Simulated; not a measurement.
A set of 12 reactions (hydrolysis), with CCSD(T)/CBS values in kJ/mol:

```
                                                                reaction      ΔE
                                 `C[S][GeH]` + H₂O → `[OH][GeH]` + CH₃SH    44.1
        `[CH3][W](=[O])([F])=[S]` + H₂O → `[O]=[W]([OH])([F])=[S]` + CH₄  -101.5
                       `OC([SiH3])O[SiH3]` + H₂O → `OC(O)O[SiH3]` + SiH₄    -1.4
                                         `C#CBBC` + H₂O → `CBBO` + `C#C`   -62.3
                `[F][SnH]([F])[SiH3]` + H₂O → `[OH][SnH]([F])[F]` + SiH₄     5.6
                                 `CCCCCCCC=O` + H₂O → `CCCCCO` + `CCC=O`    50.2
                           `C=C([SiH3])OC=S` + H₂O → `C=C(O)OC=S` + SiH₄    51.1
                                       `CC(C)CF` + H₂O → `CC(O)CF` + CH₄    27.8
                       `C[Si](S)(Cl)C=O` + H₂O → `C[Si](O)(S)Cl` + `C=O`  -121.7
                    `[NH2][GeH2][CH2]F` + H₂O → `[NH2][GeH2][OH]` + `CF`   -57.2
`[O]=[W]([OH])([F])([F])[F]` + H₂O → `[O]=[W]([OH])([OH])([F])[F]` + H–F    31.3
                                       `CNC(C)N` + H₂O → `CNC(C)O` + NH₃     3.9
```

Calculated with an electronic-structure code (gas phase, PBE0-D4/def2-TZVP geometries, no zero-point term in ΔE). CCSD(T)/CBS adds triple-zeta CCSD(T) − MP2 to the extrapolated MP2 energy (def2 sets, frozen cores). This one scheme is used for every species. DFT in def2-TZVPP. B3LYP here is the variant with VWN-RPA as its local correlation; programs differ in this. def2 core potentials past Kr. For Ge, Sn, W outer-core shells are correlated without core-valence functions, which leaves a few kJ/mol of doubt a bond. Scalar relativity is left out up to krypton. One conformer a species, not always the lowest.

(1) Give the mean, mean absolute and largest difference (level minus CCSD(T)/CBS, kJ/mol) for: PBE-D4, PBE, r2SCAN, PBE0, B3LYP, HF/def2-TZVPP, MP2/def2-TZVPP, SCS-MP2/def2-TZVPP, CCSD/def2-TZVPP, CCSD(T)/def2-TZVPP, HF/def2-QZVPP, MP2/def2-QZVPP, SCS-MP2/def2-QZVPP, CCSD/CBS(def2). (An estimate is asked.)

The largest T1 diagnostic in the set is 0.023, for `[CH3][W](=[O])([F])=[S]` (customary mark 0.02).

CCSD(T)/CBS is a level of theory with its own doubt, and the functionals carry their triple-zeta basis error, so these figures describe this set and don't rank the functionals.

Answers

(1) Computed: 
```tsv
level	mean	mean absolute	largest
PBE-D4	-0.9	8.6	-19.0
PBE	-3.8	9.7	-23.8
r2SCAN	-6.9	9.3	-23.7
PBE0	-4.2	7.7	-23.0
B3LYP	-9.8	11.3	-23.4
HF/def2-TZVPP	-17.4	18.5	-30.2
MP2/def2-TZVPP	-2.0	3.1	-6.3
SCS-MP2/def2-TZVPP	-6.1	6.3	-12.4
CCSD/def2-TZVPP	-5.6	5.6	-11.3
CCSD(T)/def2-TZVPP	-4.4	4.4	-8.3
HF/def2-QZVPP	-17.1	18.4	-28.8
MP2/def2-QZVPP	0.6	2.8	5.5
SCS-MP2/def2-QZVPP	-3.6	3.9	-9.3
CCSD/CBS(def2)	-1.2	1.7	-3.6
```

Wall-clock times of runs on species here (2 to 25 atoms): PBE-D4/def2-TZVPP single point (34 runs), 0.2 to 8 s each on 2 to 4 threads, plus one NVIDIA H100 GPU for 2 of the runs; CCSD(T)/def2-QZVPP single point (10 runs), 0.75 to 16 s each on 2 to 4 threads, plus one NVIDIA H100 GPU for one of the runs; PBE0-D4/def2-TZVP relaxation (34 runs), 0.76 s to 2 min each on 2 to 4 threads, plus one NVIDIA H100 GPU for 2 of the runs; CCSD(T)/def2-TZVPP single point (34 runs), 0.25 s to 10 min each on 2 to 4 threads, plus one NVIDIA H100 GPU for 3 of the runs. They ran on various AMD EPYC, Arm Neoverse and Intel Xeon processors (where recorded). Some hosts and some GPUs were shared with other jobs. The program was a development build.
